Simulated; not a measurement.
A run on an ordered 6-atom cell of In3AsN2 on the zincblende lattice (P3m1) left the output below. The cell was relaxed beforehand with r2SCAN.

The cell:
```xyz
6
Lattice="3.7420 0.0000 0.0000 -1.8710 3.2406 0.0000 0.0000 0.0000 9.5404" Properties=species:S:1:pos:R:3 pbc="T T T"
N     0.0000    0.0000    0.1994
N     0.0000    2.1604    2.9951
As    1.8710    1.0802    6.2624
In    0.0000    2.1604    0.8190
In    1.8710    1.0802    3.6028
In    0.0000    0.0000    7.5872
```

Output, abridged:
```
scf.n_extra_bands = 5 over 32 filled bands (N_el = 64.0): the run solves 37 bands
Functional definition: HSE06
Crystal: 6 atoms, lattice volume = 115.689 Å³
Basis set: ecut = 420 eV, 2263 PW (Γ)
Symmetry: 6 space group operations
Space group: P3m1 (ITA 156)
k-points: 14 of 72 (time reversal used)
preconditioner: auto → none  [σ=0.020 eV  ℏωp=25.4 eV]
Exchange kernel: α = 0.2500, screened, ω = 0.2079 Å⁻¹, Wigner–Seitz truncation, v(0) = 1045.6746 eV·Å³, q-mesh 6×6×2
hybrid outer 1: dexx = +2.705e-2 eV, tail = 9.13e-5 eV
hybrid outer 2: dexx = +1.357e-6 eV, tail = 2.21e-8 eV, Δε = 2.21e-3 eV, ΔF = 4.84e-3 eV/Å
NSCF: frozen V_eff on 8 k-points
hybrid SCF converged: 2 outer / 16 inner (+12 warm-up)
Free energy (F): -22429.079210 eV
Internal energy: -22429.074158 eV  (E = F + TS)
E sigma→0 (E₀):  -22429.076684 eV
Entropy (-TS):   -0.005052 eV (-0.842 meV/atom)
Fermi energy:    9.672927 eV
--- Forces (eV/Å), atoms counted from 1 ---
  atom   1  N       0.00000      0.00000    -0.06258
  atom   2  N       0.00000      0.00000    -0.01848
  atom   3  As      0.00000      0.00000      0.02384
  atom   4  In      0.00000      0.00000      0.04021
  atom   5  In      0.00000      0.00000    -0.08385
  atom   6  In      0.00000      0.00000      0.10084
--- Stress (GPa, compression-positive) ---
       -0.809281       0.000000       0.000000
        0.000000      -0.809281       0.000000
        0.000000       0.000000      -0.308791
  P = ⅓ Tr σ = -0.6425 GPa (-6.425 kbar)
--- Band table (eV; the first three rows and the last of 14) ---
  k-point 0: bands = […, 6.8112, 7.2774, 7.2774, 7.6280, 7.8757, 10.2446, 10.2446, 10.6667, 13.1062, 14.5408, …]
  k-point 1: bands = […, 6.7980, 6.7980, 7.2969, 7.2969, 9.4706, 10.0613, 10.2315, 10.2315, 13.0329, 14.6653, …]
  k-point 2: bands = […, 5.8914, 6.4346, 7.0491, 7.5027, 7.9950, 9.6293, 9.6516, 11.7264, 13.2842, 14.5415, …]
  k-point 13: bands = […, 4.6474, 4.7664, 5.6032, 5.8061, 6.0003, 6.4939, 12.5916, 12.7790, 13.2021, 13.9567, …]
```

The file bands.tsv (bands near the Fermi energy, numbered from 0, rounded):
```tsv
# k_distance	band_27	band_28	band_29	band_30	band_31	band_32	band_33	band_34	band_35
# fermi_ev = 9.672905
# [0, 0, 0] at k_distance = 0.000000
# [0.5, 0, 0] at k_distance = 0.969440
# [0.3333333333, 0.3333333333, 0] at k_distance = 1.529146
# [0, 0, 0.5] at k_distance = 2.695987
# [0.5, 0, 0.5] at k_distance = 3.665427
# [0.3333333333, 0.3333333333, 0.5] at k_distance = 4.225133
# [0.1, 0.1, 0] at k_distance = 5.075101
# [0, 0.1666666667, -0.25] at k_distance = 5.312477
# levels_relative_to = fermi_ev
0.000	-2.395	-2.395	-2.045	-1.797	0.572	0.572	0.994	3.433	4.868
0.969	-4.150	-3.746	-3.406	-3.311	-1.286	1.186	2.482	2.926	3.329
1.529	-5.316	-4.555	-3.585	-3.101	-2.758	2.489	2.693	3.114	4.271
2.696	-2.875	-2.376	-2.376	-0.202	0.388	0.559	0.559	3.360	4.992
3.665	-4.393	-4.125	-3.394	-2.511	-1.236	1.250	2.151	2.477	3.656
4.225	-4.907	-4.070	-3.867	-3.673	-3.179	2.919	3.106	3.529	4.284
5.075	-3.231	-2.754	-2.165	-1.695	-0.228	0.051	2.153	3.628	5.206
5.312	-3.244	-2.615	-2.599	-1.631	-0.028	0.364	1.734	3.676	4.903
```
In order the rows are Γ, M, K, A, L, H, K–Γ (0.70), (0, 1/6, -1/4).

**Question.** What input produced it? Give the YAML.

**Answer.**
```yaml
crystal:
  # lattice and atoms as above
kpoints:
  mp_grid: { grid: [6, 6, 2] }
  band_path:
    path:
      - [0.0, 0.0, 0.0]
      - [0.5, 0.0, 0.0]
      - [0.3333333333, 0.3333333333, 0.0]
      - [0.0, 0.0, 0.5]
      - [0.5, 0.0, 0.5]
      - [0.3333333333, 0.3333333333, 0.5]
      - [0.1, 0.1, 0.0]
      - [0.0, 0.1666666667, -0.25]
    npoints: 1
hamiltonian:
  xc: hse06
scf:
  occupations: { method: fermi_dirac, width: 0.02 }
  n_extra_bands: 5
output:
  forces: true
  stress: true
  eigenvalues: true
```
A single point prints forces and stress when the output block asks for them. The exchange loop shows exact exchange. Keys that aren't typed take their defaults; thresholds and the kind of smearing can't be read off these lines.

HSE06 gives no gap: the lowest nominally empty band dips 0.59 eV below the top of the last filled one (its bottom at Γ–M (0.33 of the way from Γ), the top at Γ), so the cell is a metal or semimetal at this level. (A hybrid can keep a metallic filling that it started from; no other start was tried.)

Run as `dft run input.yaml --threads 4 --pin off --max-ram 6451MiB --backend cpu --events-out ev --progress --plain --runs-dir out`. It took 2.1 min on 4 threads of Arm Neoverse V1 (shared host); peak host memory 2.3 GiB.

Spin-unpolarised throughout. Whether this structure exists isn't addressed.

Spin-orbit coupling is left out, which matters wherever the heavy atoms make up the band edges.

The stress of a hybrid is loosely converged in these runs.

The meshes of the hybrids are coarse, so their gaps aren't converged to the digits shown.
